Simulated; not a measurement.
**PtP2 (CdI2 type): equation of state**

An exercise on one series of results from a longer session: the logs are not shown, and one member is left open.

Computed with an electronic-structure code (DFT PBE, scalar-relativistic, plane waves, PAW, unless a step's input says otherwise).

3 further runs of the same task are left out: 1 that didn't finish, 2 set aside as unsound or not needed. Runs told in other sessions of the task aren't counted.

## The starting structure

Symmetry: P-3m1, No. 164, trigonal system. The conventional cell has a = 3.401 Å, b = 3.401 Å, c = 4.552 Å, α = 90.00°, β = 90.00°, γ = 120.00°. Pt (site symmetry -3m) is surrounded by 6 P at 2.48 Å. P (site symmetry 3m) is surrounded by 3 Pt at 2.48 Å and 3 P at 2.49 Å.

Coordinates:

```cif
data_structure
_symmetry_space_group_name_H-M 'P-3m1'
_symmetry_Int_Tables_number 164
_cell_length_a 3.4010
_cell_length_b 3.4010
_cell_length_c 4.5524
_cell_angle_alpha 90.000
_cell_angle_beta 90.000
_cell_angle_gamma 120.000
_cell_volume 45.60
loop_
_atom_site_label
_atom_site_type_symbol
_atom_site_symmetry_multiplicity
_atom_site_Wyckoff_symbol
_atom_site_fract_x
_atom_site_fract_y
_atom_site_fract_z
_atom_site_occupancy
Pt1 Pt 1 a 0.00000 0.00000 0.00000 1
P1 P 2 d 0.33333 0.66667 0.33154 1
```

This cell comes from an earlier session at PBE: 15.200 Å³/atom at 0.00 GPa, on a 12×12×8 mesh.

Volume factors to run: 0.980, 1.020, 0.960, 1.040, 1.070, 1.100, 0.945.

The first run:

File input.yaml:

```yaml
crystal:
  lattice:
    - [3.3781406205, 0.0, 0.0]
    - [-1.6890703103, 2.9255555949, 0.0]
    - [0.0, 0.0, 4.5218263719]
  atoms:
    - { symbol: Pt, position: [0.0, 0.0, 0.0] }
    - { symbol: P, position: [0.3333333333, 0.6666666667, 0.3315408551] }
    - { symbol: P, position: [0.6666666667, 0.3333333333, 0.6684591449] }
basis:
  ecutwfc: 420
  ecutrho_ratio: 4
kpoints:
  mp_grid: { grid: [12, 12, 8] }
hamiltonian:
  xc: pbe
scf:
  occupations: { method: gaussian, width: 0.05 }
output:
  forces: true
  stress: true
  eigenvalues: true
relax:
  f_tol: 0.01
  max_steps: 40
  cell: { stress_tol: 0.1, fix: [volume] }
```

Started as:

```console
$ dft run input.yaml --threads 2 --pin off --max-ram 2662MiB --backend cpu --events-out ev --progress --plain --runs-dir out
```

Steps of the session up to this table: Scaling the volume by 0.980; Volume × 1.020; Volume × 0.960; Scaling the volume by 1.040; Volume × 1.070; At 1.100 of the relaxed volume; At 0.945 of the relaxed volume.

One of the session's tables, all rows but one given; the rest of the session is left out.

It belongs to the step «Energy and pressure against volume». 

```
volume (Å³/atom)  energy (meV/atom)  pressure (GPa)
          14.364              18.59            7.81
          14.592               9.30            5.38
          14.896               2.04            2.39
          15.200               0.00            0.00
          15.504               0.96           -1.31
          15.808                  ?               ?
          16.264              17.07           -5.40
          16.720              34.03           -6.55
```

Q: Estimate the row for volume (Å³/atom) = 15.808 from the others.

Worked estimate for «energy (meV/atom)». A straight line through the neighbours (15.504, 0.96) and (16.264, 17.07) gives 0.96 + (17.07 − 0.96) × (15.808 − 15.504) / (16.264 − 15.504) = 7.40; a parabola fitted to 4 rows on both sides gives 5.50.

The run gave: energy (meV/atom): 4.98; pressure (GPa): -2.96. In «energy (meV/atom)» the line misses by +2.42 and the parabola by +0.52.

Wall-clock times with 3 atoms in the input, where recorded: PBE fixed-volume relaxation (7 runs), 14 to 22 s each; PBE single point, 22 s. They ran on 2 threads of Arm Neoverse V2. This isn't a like-for-like benchmark. The hosts were shared, and the program was a development build.
